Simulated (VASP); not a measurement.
# GaSb (wurtzite): one PBEsol single-point calculation in two programs

```
CELL_PARAMETERS angstrom
4.32364 0.00000 0.00000
-2.16182 3.74438 0.00000
0.00000 0.00000 7.11996
ATOMIC_POSITIONS crystal
Ga 0.33333 0.66667 0.00045
Ga 0.66667 0.33333 0.50045
Sb 0.33333 0.66667 0.37455
Sb 0.66667 0.33333 0.87455
```

Datasets and cutoffs are each program's own. VASP's cell holds 36 valence electrons and the unnamed code's 56. The unnamed code's stress includes a Pulay correction; VASP's doesn't.

Cutoffs: 520 eV in VASP, 420 eV in the unnamed code. k meshes: 12×12×4 and 12×12×4.

```tsv
	VASP	unnamed code
gap between bands v and c	0.00 eV	0.00 eV
least direct gap	0.00 eV	0.00 eV
pressure	-0.5 GPa	-0.6 GPa
```

Band v is the last that the valence electrons fill when counted band by band, and c is the next. Levels in eV from the top of v, the unnamed code:

```
point    v−1      v     c   c+1
    Γ  -0.05   0.00  0.00  0.06
    M  -2.36  -1.24  0.73  1.58
    K  -2.95  -2.72  1.67  3.89
    A  -0.75  -0.75  0.72  0.72
    L  -2.06  -2.06  0.67  0.67
    H  -1.73  -1.73  1.33  1.33
```

VASP:

| point | v−1 | v | c | c+1 |
| --- | --- | --- | --- | --- |
| Γ | -0.04 | 0.00 | 0.00 | 0.05 |
| M | -2.37 | -1.24 | 0.72 | 1.58 |
| K | -2.96 | -2.73 | 1.66 | 3.89 |
| A | -0.75 | -0.75 | 0.72 | 0.72 |
| L | -2.07 | -2.07 | 0.66 | 0.66 |
| H | -1.74 | -1.74 | 1.32 | 1.32 |

Run time: the PBEsol single point behind this (4 atoms in its input) took 2.7 min of wall time on one MPI rank of Intel Xeon Platinum 8488C. Launch command: `mpirun -np 1 vasp_std`. The host was shared, so the time is rough.
